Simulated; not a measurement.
# Kick test of a cell of BN

The structure comes from a generated guess, relaxed at this level; another structure or a mixture of phases may lie lower.

Computed with an electronic-structure code, DFT PBE, scalar-relativistic, plane waves, PAW. Plane waves to 420 eV, a k mesh through Γ of 8×8×8 on the computed 8-atom cell and Gaussian smearing (0.02 eV); no spin polarisation.

The cell below (8 atoms, space group I-42d (No. 122)) is relaxed within its symmetry.

```cif
data_structure
_symmetry_space_group_name_H-M 'P 1'
_symmetry_Int_Tables_number 1
_cell_length_a 4.6860
_cell_length_b 4.6860
_cell_length_c 4.6860
_cell_angle_alpha 99.863
_cell_angle_beta 99.863
_cell_angle_gamma 131.104
_cell_volume 70.58
loop_
_atom_site_label
_atom_site_type_symbol
_atom_site_fract_x
_atom_site_fract_y
_atom_site_fract_z
_atom_site_occupancy
B1 B 0.87500 0.50644 0.13144 1
B2 B 0.37500 0.74356 0.86856 1
B3 B 0.49356 0.62500 0.36856 1
B4 B 0.25644 0.12500 0.63144 1
N1 N 0.87500 0.73973 0.36473 1
N2 N 0.37500 0.51027 0.63527 1
N3 N 0.26027 0.62500 0.13527 1
N4 N 0.48973 0.12500 0.86473 1
```

For the test it was strained at random (σ = 1.5 % a component), the atoms were moved at random (σ = 0.05 Å), and all was relaxed again on a coarse 4×4×4 mesh (in the run’s order of axes) with 0.10 eV smearing, with no symmetry imposed.

Q: Is the structure stable against such a distortion?

A: It returns, within 1 meV/atom of the unmoved cell on that mesh and with the same symmetry when read at 0.1 Å. So it is stable against the distortions that fit this cell and that this random move excites. Modes that don't fit the cell aren't tested.

Wall times with 8 atoms in the input, where recorded: PBE single point, 3.3 s; PBE cell relaxation (2 runs), 72 to 82 s each. They ran on one thread of Arm Neoverse N1. Launch command: `dft run input.yaml --threads 1 --pin off --max-ram 2560MiB --backend cpu --events-out ev --progress --plain --runs-dir out`. The times give a sense of scale, and aren't a controlled comparison. The hosts were shared, and the program was a development build.
